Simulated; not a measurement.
# Eigenvalues along a path: CuTe (zincblende type)

```yaml
crystal:
  lattice:
    - [0.00000, 2.94966, 2.94966]
    - [2.94966, 0.00000, 2.94966]
    - [2.94966, 2.94966, 0.00000]
  atoms:
    - { symbol: Cu, position: [0.00000, 0.00000, 0.00000] }
    - { symbol: Te, position: [0.25000, 0.25000, 0.25000] }
```

The cell comes from a relaxation on PAW files under the same functional, begun from a prototype that needn't be the stable phase.

Computed with an electronic-structure code; functional PBE, scalar-relativistic. Settings: a Γ-centred 12×12×12 k mesh, Fermi–Dirac smearing of 0.1 eV, no spin polarisation. Methods: PAW: frozen-core files, cutoff 420 eV.

This run: the series' base cell.

Spin–orbit coupling is left out, which matters for the heavy atoms.

Path points, in fractions of the reciprocal vectors: Γ (0.000, 0.000, 0.000), X (-0.500, -0.500, 0.000), U (-0.375, -0.375, 0.250), K (-0.375, 0.000, 0.375), L (0.000, 0.000, 0.500), W (-0.500, -0.250, 0.250). The distance column jumps between branches of the path. Levels in eV from the Fermi level; bands 10 to 20, counted from the lowest band of the run. The gap is zero, the pressure 0.00 GPa.

```
# k(1/Å) point b10 b11 b12 b13 b14 b15 b16 b17 b18 b19 b20
0.000 Γ -11.89 -3.39 -3.39 -3.39 -2.48 -2.48 1.33 1.33 1.33 3.08 5.60
0.133 - -11.85 -3.43 -3.39 -3.39 -2.48 -2.47 0.96 1.17 1.17 3.51 5.37
0.266 - -11.73 -3.55 -3.36 -3.36 -2.50 -2.47 0.30 0.77 0.77 4.28 4.88
0.399 - -11.55 -3.74 -3.32 -3.32 -2.53 -2.46 -0.36 0.27 0.27 4.32 4.92
0.533 - -11.31 -4.00 -3.27 -3.27 -2.56 -2.44 -0.94 -0.23 -0.23 3.90 4.89
0.666 - -11.04 -4.29 -3.19 -3.19 -2.57 -2.43 -1.44 -0.68 -0.68 3.59 4.47
0.799 - -10.79 -4.57 -3.11 -3.11 -2.56 -2.42 -1.84 -1.04 -1.04 3.40 4.04
0.932 - -10.61 -4.78 -3.04 -3.04 -2.50 -2.41 -2.13 -1.29 -1.29 3.33 3.72
1.065 X -10.54 -4.86 -3.01 -3.01 -2.44 -2.41 -2.28 -1.38 -1.38 3.33 3.59
1.112 - -10.54 -4.85 -3.02 -3.01 -2.43 -2.41 -2.29 -1.40 -1.37 3.35 3.62
1.159 - -10.54 -4.83 -3.03 -3.02 -2.43 -2.41 -2.30 -1.45 -1.34 3.41 3.74
1.206 - -10.54 -4.80 -3.07 -3.03 -2.43 -2.42 -2.33 -1.53 -1.30 3.47 3.96
1.253 - -10.54 -4.75 -3.12 -3.04 -2.45 -2.43 -2.34 -1.61 -1.24 3.53 4.27
1.300 - -10.54 -4.70 -3.19 -3.05 -2.49 -2.43 -2.33 -1.68 -1.17 3.59 4.65
1.347 - -10.55 -4.63 -3.28 -3.06 -2.53 -2.44 -2.30 -1.74 -1.09 3.65 5.08
1.395 - -10.55 -4.56 -3.39 -3.08 -2.56 -2.45 -2.27 -1.79 -0.99 3.73 5.54
1.442 U -10.57 -4.48 -3.50 -3.10 -2.59 -2.46 -2.24 -1.82 -0.88 3.82 6.01
2.094 K -10.57 -4.48 -3.50 -3.10 -2.59 -2.46 -2.24 -1.82 -0.88 3.82 6.01
2.235 - -10.64 -4.27 -3.75 -3.15 -2.59 -2.49 -2.13 -1.83 -0.52 4.13 7.06
2.376 - -10.79 -4.23 -3.67 -3.19 -2.51 -2.51 -2.04 -1.65 -0.11 4.49 6.90
2.517 - -11.01 -4.17 -3.49 -3.24 -2.52 -2.46 -1.82 -1.28 0.31 4.77 6.53
2.659 - -11.27 -4.00 -3.39 -3.28 -2.52 -2.46 -1.41 -0.72 0.68 4.76 6.19
2.800 - -11.51 -3.77 -3.36 -3.32 -2.51 -2.47 -0.81 -0.04 0.98 4.49 5.75
2.941 - -11.72 -3.57 -3.37 -3.36 -2.50 -2.47 -0.04 0.64 1.18 4.08 5.52
3.082 - -11.85 -3.44 -3.39 -3.38 -2.48 -2.48 0.81 1.14 1.29 3.50 5.53
3.224 Γ -11.89 -3.39 -3.39 -3.39 -2.48 -2.48 1.33 1.33 1.33 3.08 5.60
3.339 - -11.86 -3.42 -3.39 -3.39 -2.48 -2.48 0.93 1.27 1.27 3.38 5.60
3.454 - -11.77 -3.52 -3.37 -3.37 -2.48 -2.48 0.16 1.12 1.12 3.75 5.80
3.569 - -11.63 -3.67 -3.35 -3.35 -2.49 -2.49 -0.62 0.92 0.92 3.82 6.13
3.685 - -11.46 -3.90 -3.32 -3.32 -2.49 -2.49 -1.29 0.70 0.70 3.71 6.29
3.800 - -11.26 -4.19 -3.30 -3.30 -2.48 -2.48 -1.80 0.50 0.50 3.57 6.33
3.915 - -11.08 -4.49 -3.28 -3.28 -2.47 -2.47 -2.14 0.35 0.35 3.46 6.28
4.031 - -10.95 -4.71 -3.27 -3.27 -2.46 -2.46 -2.32 0.24 0.24 3.40 6.23
4.146 L -10.90 -4.80 -3.27 -3.27 -2.46 -2.46 -2.37 0.21 0.21 3.37 6.21
4.240 - -10.89 -4.78 -3.28 -3.26 -2.46 -2.46 -2.37 0.04 0.16 3.56 6.06
4.334 - -10.85 -4.71 -3.33 -3.25 -2.48 -2.46 -2.35 -0.36 0.03 4.01 5.79
4.428 - -10.79 -4.62 -3.42 -3.22 -2.50 -2.46 -2.33 -0.80 -0.19 4.50 5.56
4.522 - -10.73 -4.49 -3.53 -3.18 -2.53 -2.46 -2.29 -1.21 -0.47 4.95 5.47
4.617 - -10.65 -4.37 -3.66 -3.12 -2.56 -2.46 -2.25 -1.54 -0.79 5.27 5.59
4.711 - -10.59 -4.28 -3.76 -3.06 -2.56 -2.45 -2.21 -1.79 -1.08 5.47 5.92
4.805 - -10.55 -4.24 -3.81 -3.01 -2.55 -2.41 -2.17 -1.98 -1.30 5.68 6.21
4.899 W -10.53 -4.24 -3.81 -2.99 -2.54 -2.37 -2.16 -2.07 -1.39 5.81 6.24
4.966 - -10.53 -4.30 -3.74 -3.00 -2.53 -2.37 -2.21 -2.01 -1.39 5.57 5.94
5.032 - -10.53 -4.42 -3.60 -3.00 -2.52 -2.37 -2.27 -1.91 -1.39 5.11 5.43
5.099 - -10.53 -4.54 -3.44 -3.00 -2.50 -2.37 -2.33 -1.79 -1.39 4.63 4.93
5.165 - -10.54 -4.65 -3.28 -3.00 -2.47 -2.37 -2.36 -1.67 -1.38 4.20 4.49
5.232 - -10.54 -4.74 -3.16 -3.01 -2.44 -2.40 -2.35 -1.56 -1.38 3.84 4.11
5.298 - -10.54 -4.80 -3.08 -3.01 -2.42 -2.42 -2.32 -1.47 -1.38 3.56 3.83
5.365 - -10.54 -4.84 -3.03 -3.01 -2.43 -2.41 -2.29 -1.40 -1.38 3.39 3.65
5.432 X -10.54 -4.86 -3.01 -3.01 -2.44 -2.41 -2.28 -1.38 -1.38 3.33 3.59
```

The run behind this (2 atoms in its input) took 13 s (wall time) on one thread of Arm Neoverse V1, with a peak memory of 0.38 GiB. The command was `dft run input.yaml --threads 1 --pin off --max-ram 2048MiB --backend cpu --events-out ev --progress --plain --runs-dir out`. The host was shared with other jobs. The program was a development build.
